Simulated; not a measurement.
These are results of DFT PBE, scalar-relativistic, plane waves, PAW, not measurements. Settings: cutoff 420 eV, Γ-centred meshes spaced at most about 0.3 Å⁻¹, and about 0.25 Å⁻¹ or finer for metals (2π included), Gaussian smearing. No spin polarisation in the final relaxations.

These are static total energies at zero pressure. All come from trial cells, and lower structures may exist.

Question: Order these relaxed structures of AlB₂Sb₃ by energy, lowest first, with the energy over the lowest of them.
1. Space group P3m1 (No. 156), trigonal, a = 3.922 Å, c = 9.900 Å. Al has 4 Sb at 2.55–2.69 Å; B on its first site has 4 Sb at 2.29–2.38 Å; B on its second site is surrounded by 4 Sb at 2.30–2.37 Å; Sb on its first site has 4 B at 2.29–2.37 Å; 2 more sites not described.
2. Space group I-4m2 (No. 119), tetragonal, a = 3.918 Å, c = 17.146 Å. Around Al lie 4 Sb at 2.61 Å; around B lie 4 Sb at 2.34 Å; Sb on a site of symmetry -4m2 is surrounded by 4 B at 2.34 Å; around Sb on a site of symmetry 2mm lie 2 B at 2.34 Å and 2 Al at 2.61 Å.

Answer: 2 (0 meV/atom), 1 (25 meV/atom). Forms: 2 Al and B ordered on zinc blende sites, I-4m2; 1 Al and B ordered on zinc blende sites, P3m1. Counting Sb atoms around Al and B (those within 1.25 times the shortest such distance or 1.15 times the sum of covalent radii): cell 2 has Al 4, B 4; cell 1 has Al 4, B 4. Even the lowest lies +0.33 eV/atom against the elements.

Spin–orbit coupling, which can matter for Sb, is left out. Cells relaxed within their symmetry can be saddle points. Some candidate types were left out of the draw beforehand, so a known form may be missing.

Run times: of two of the runs behind this (PBE cell relaxation; inputs of 6 atoms), the shorter took 98 s of wall time and the longer 3.6 min, on one thread of Intel Xeon Platinum 8488C (Sapphire Rapids). Launch command: `dft run input.yaml --threads 1 --pin off --max-ram 2560MiB --backend cpu --events-out ev --progress --plain --runs-dir out`. The hosts were shared with other jobs. The program was a development build.
